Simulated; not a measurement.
**Formation energy of AcN (WC-type structure)**

Level of theory: DFT, PBEsol, scalar-relativistic, no spin polarisation; plane waves to 600 eV with PAW datasets, Γ-centred 10×10×10 mesh, 0.05 eV Gaussian smearing. The datasets are the program's generated set soft_2.

This is a trial structure made by placing the elements on a prototype's sites, so it needn't be the stable form.

The structure is hexagonal, space group P-6m2 (No. 187). Conventional cell: a = 3.655 Å, b = 3.655 Å, c = 3.334 Å, α = 90.00°, β = 90.00°, γ = 120.00°. Ac (site symmetry -6m2) has 6 N at 2.69 Å as nearest neighbours. N (site symmetry -6m2) has 6 Ac at 2.69 Å as nearest neighbours. (Shells end 15 % past the nearest neighbour.)

The elements were computed in their standard states (gases as isolated molecules) with the same datasets, cutoff and functional (metals past bismuth relaxed, though not below 94.5 % of their measured volumes, the rest of the way estimated from pressure and bulk modulus). Total energies depend on the potentials used, so only differences within one code and one set of settings carry meaning.

Energy of the relaxed cell (2 atoms, smearing extrapolated to zero): -16238.741 eV. Elements, in eV/atom: Ac -15858.377, N -378.478.

Task: What is the formation energy?

Result: [-16238.741 − (1 × -15858.377 + 1 × -378.478)] / 2 = -0.94 eV/atom, or -91 kJ per mole of atoms.

The value is for 0 K, without zero-point energy and without any correction for the binding of gas molecules. The functional's error in the binding of N₂ enters directly. A negative value shows stability against the elements alone, not against other compounds or structures.

Formal charges Ac³⁺, N³⁻ balance and leave closed shells on every ion, yet the run finds no gap: the anions' valence bands overlap the cations' empty bands by 0.3 eV on the mesh. Semilocal functionals make gaps too small, by up to about 1 eV in such compounds, so the real crystal may have a narrow gap or be a semimetal.

No spin–orbit coupling, a notable omission for heavy elements.

Wall time of the runs with 2 atoms in the input, where recorded: PBEsol fixed-volume relaxation (4 runs), 10 to 12 s each; PBEsol single point, 12 s. They ran on 4 threads of Arm Neoverse V2. Launch command: `dft run input.yaml --threads 4 --pin off --max-ram 4096MiB --backend cpu --events-out ev --progress --plain --runs-dir out`. Each time covers all that its run computed. The hosts were shared with other jobs. The program was a development build.
